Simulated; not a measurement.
**Structure relaxation of BW2**

The calculation used DFT PBE, scalar-relativistic, plane waves, PAW. Cutoff 420 eV, Γ-centred k mesh, Gaussian smearing, no spin polarisation in the final step.

The start puts BW2 on the cadmium chloride structure type (R-3m, No. 166), with B in place of Cd, W in place of Cl, at a guessed volume.

```
CELL_PARAMETERS angstrom
1.52950 0.88306 4.61949
-1.52950 0.88306 4.61949
0.00000 -1.76612 4.61949
ATOMIC_POSITIONS crystal
B 0.00000 0.00000 0.00000
W 0.75000 0.75000 0.75000
W 0.25000 0.25000 0.25000
```

Cell and atoms relax at zero pressure; the relaxation can't lower the symmetry of the start. After a coarse first stage the cell is made exact in the group found at 0.06 Å.

Formation energies are uncorrected and refer to the elements' standard structures at the same level.

(1) Describe the relaxed structure.

(2) What are its volume, energy, density and gap?

## Answers

(1) It keeps R-3m (No. 166). The result has the cadmium chloride structure. Conventional cell: a = 3.039 Å, c = 14.762 Å. B has 6 W at 2.17 Å; W has 3 B at 2.17 Å.

```xyz
3
Lattice="1.5197 0.8774 4.9206 -1.5197 0.8774 4.9206 0.0000 -1.7548 4.9206" Properties=species:S:1:pos:R:3 pbc="T T T"
B     0.0000    0.0000    0.0000
W     0.0000    0.0000   11.1093
W     0.0000    0.0000    3.6524
```

(2) The volume per atom is 13.12 Å³ and the density is 15.97 g/cm³. The energy over the elements is -0.04 eV/atom and the gap on the 18×18×18 mesh is 0 eV (a metal).

The final run used a 18×18×18 mesh on its 3-atom cell and 0.10 eV smearing. For metals, differences of a few meV/atom aren't resolved. Spin–orbit coupling is left out. Symmetry constrained the relaxation, so the result can be a saddle point.

Cost: 3 runs of about 3.4 core-minutes in all, on Intel Xeon Platinum 8259CL (Skylake/Cascade Lake) (shared hosts).